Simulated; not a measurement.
## Energy ranking of Cd2SbO2 structures

Computed with DFT PBE, scalar-relativistic, plane waves, PAW. Settings: cutoff 420 eV, Γ-centred meshes spaced at most about 0.3 Å⁻¹, and about 0.25 Å⁻¹ or finer for metals (2π included), Gaussian smearing. No spin polarisation.

Formation energies are uncorrected and refer to the elements' standard structures at the same level (O₂ as a molecule).

These are static total energies at zero pressure. Only the structures computed here compete, so a lower one can exist. The k mesh leaves some 4 meV/atom of noise in the energy of each metallic cell. Spin–orbit coupling, which can matter for Sb, is left out. In P4mm, Cmmm, I4/mmm, Immm, Amm2 an odd number of electrons in the primitive cell allows no gap without spin; a larger cell or a magnetic state could open one.

Invented guesses were relaxed alike, and ends that match in structure were merged. ΔE counts from the first row. Coordination counts O atoms around Cd and Sb (those within 1.25 times the shortest such distance or 1.15 times the sum of covalent radii, 1.27 where that leaves under three; the shortest distance is added where it exceeds 1.18 times the sum of covalent radii; a slash parts the counts of unlike sites). The ends were matched against large subsets of the Crystallography Open Database and the Materials Project, so a missing match doesn't prove that a structure is unreported.

```tsv
#	reached from	type and space group	atoms	Å³/atom	coordination	ΔE (meV/atom)	gap on mesh (eV)	in databases
1	a relaxed cell, shaken at random and relaxed again	Pm (No. 6)	10	18.4	Cd 4/5, Sb 1/1 from 3.0 Å	0	0.00	no match
2	a cell proposed by chemical analogy	P4mm (No. 99)	5	18.0	Cd 4/5, Sb 1	22	0.00	no match
3	Ho2InNi2 type (Cmmm)	Cmmm (No. 65)	5	17.3	Cd 4, Sb 2	28	0.00	no match
4	Ba2CoN2 type (I4/mmm)	I4/mmm (No. 139)	5	16.9	Cd 5, Sb 2 from 2.6 Å	71	0.00	no match
5	a cell proposed by chemical analogy	Immm (No. 71)	5	16.8	Cd 4, Sb 4	164	0.00	no match
6	random cell	Amm2 (No. 38)	5	17.7	Cd 3, Sb 3	165	0.00	no match
```

The lowest: Space group Pm (No. 6), monoclinic, a = 4.560 Å, b = 4.442 Å, c = 9.106 Å, β = 94.3°. Cd on its first site has 5 O at 2.27–2.39 Å; around Cd on its second site lie 3 O at 2.24–2.28 Å and 2 O at 2.44–2.45 Å; Cd on its third site is surrounded by 4 O at 2.34–2.42 Å and 1 Sb at 2.90 Å; around Sb on its first site lie 1 Cd at 2.90 Å, 2 Sb at 2.94 Å and 1 O at 2.96 Å; around O on its first site lie 1 Sb at 2.08 Å and 4 Cd at 2.39–2.45 Å; 5 more sites not described. Its energy over the elements is −0.69 eV/atom. Whether it is stable depends on the other phases of the system, which aren't compared here. An observed structure of this formula, if there is one, may be missing.

Space group Pm (No. 6). a = 4.560 Å, b = 4.442 Å, c = 9.106 Å, α = 90.00°, β = 94.27°, γ = 90.00°
```json
{"atom": "Cd", "site": "1b", "symmetry": "m", "x": "0.4946", "y": "0.5000", "z": "0.3304"}
{"atom": "Cd", "site": "1a", "symmetry": "m", "x": "0.9931", "y": "0.0000", "z": "0.3319"}
{"atom": "Cd", "site": "1b", "symmetry": "m", "x": "0.0458", "y": "0.5000", "z": "0.6630"}
{"atom": "Cd", "site": "1a", "symmetry": "m", "x": "0.5435", "y": "0.0000", "z": "0.6302"}
{"atom": "Sb", "site": "1b", "symmetry": "m", "x": "0.9852", "y": "0.5000", "z": "0.9781"}
{"atom": "Sb", "site": "1a", "symmetry": "m", "x": "0.4070", "y": "0.0000", "z": "0.0055"}
{"atom": "O", "site": "1a", "symmetry": "m", "x": "0.4773", "y": "0.0000", "z": "0.2343"}
{"atom": "O", "site": "1b", "symmetry": "m", "x": "0.9902", "y": "0.5000", "z": "0.3029"}
{"atom": "O", "site": "1b", "symmetry": "m", "x": "0.5284", "y": "0.5000", "z": "0.5808"}
{"atom": "O", "site": "1a", "symmetry": "m", "x": "0.0348", "y": "0.0000", "z": "0.5828"}
```

The second: Space group P4mm (No. 99), tetragonal, a = 3.170 Å, c = 8.959 Å. Cd on its first site is surrounded by 1 O at 2.21 Å and 4 O at 2.36 Å; Cd on its second site has 4 O at 2.35 Å and 1 Sb at 3.09 Å; Sb has 1 O at 2.20 Å and 1 Cd at 3.09 Å; O on its first site is surrounded by 1 Sb at 2.20 Å and 4 Cd at 2.36 Å; 1 more site not described. The shortest distance is 2.08 Å (Sb–O) in the first and 2.20 Å (Sb–O) in the second. The first holds Sb–Sb chains (shortest 2.94 Å); in the second the shortest Sb–Sb distance is 3.17 Å, near bonding range too. Cells relaxed within their symmetry can be saddle points.

Space group P4mm (No. 99). a = 3.170 Å, b = 3.170 Å, c = 8.959 Å, α = 90.00°, β = 90.00°, γ = 90.00°
```json
{"atom": "Cd", "site": "1b", "symmetry": "4mm", "x": "0.5000", "y": "0.5000", "z": "0.3315"}
{"atom": "Cd", "site": "1a", "symmetry": "4mm", "x": "0.0000", "y": "0.0000", "z": "0.6584"}
{"atom": "Sb", "site": "1a", "symmetry": "4mm", "x": "0.0000", "y": "0.0000", "z": "0.0031"}
{"atom": "O", "site": "1a", "symmetry": "4mm", "x": "0.0000", "y": "0.0000", "z": "0.2489"}
{"atom": "O", "site": "1b", "symmetry": "4mm", "x": "0.5000", "y": "0.5000", "z": "0.5781"}
```

Some structure types and database cells were kept out of the candidates from the start, so a known form may be missing.
